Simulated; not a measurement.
Relaxing Sc3Cu

Theory: DFT PBE, scalar-relativistic, plane waves, PAW. Cutoff 420 eV, Γ-centred k mesh, Gaussian smearing, no spin polarisation in the final step.

This is the end of a relaxation of cell and atoms.

```xyz
4
Lattice="4.9179 0.0000 0.0000 -2.4590 4.2591 0.0000 0.0000 0.0000 4.7468" Properties=species:S:1:pos:R:3 pbc="T T T"
Sc    0.0000    0.0000    2.3734
Sc    0.0000    2.8394    0.0000
Sc    2.4590    1.4197    0.0000
Cu    0.0000    0.0000    0.0000
```

The zero of energy is the elements' standard structures at the same level; no fitted shifts are applied.

(1) What space group does it have?

(2) How far does it lie from the elements in energy?

(3) Is it a metal?

Answers

(1) P6/mmm (No. 191). Conventional cell: a = 4.918 Å, c = 4.747 Å. Sc on Wyckoff site b (1 atom of the primitive cell) is coordinated by 2 Cu at 2.37 Å; Sc on Wyckoff site c (2 atoms of the primitive cell) is coordinated by 3 Cu at 2.84 Å and 3 Sc at 2.84 Å; around Cu lie 2 Sc at 2.37 Å and 6 Sc at 2.84 Å.

(2) 0.36 eV/atom.

(3) Yes, bands cross the Fermi level on the 12×12×10 mesh.

The final run used a 12×12×10 mesh on its 4-atom cell and 0.10 eV smearing. For metals, differences of a few meV/atom aren't resolved. The cell came from a trial start, so Sc3Cu may not exist in this structure.

Cost: 3 runs of about 1.9 core-minutes in all, on Intel Xeon Platinum 8488C (Sapphire Rapids) (shared hosts).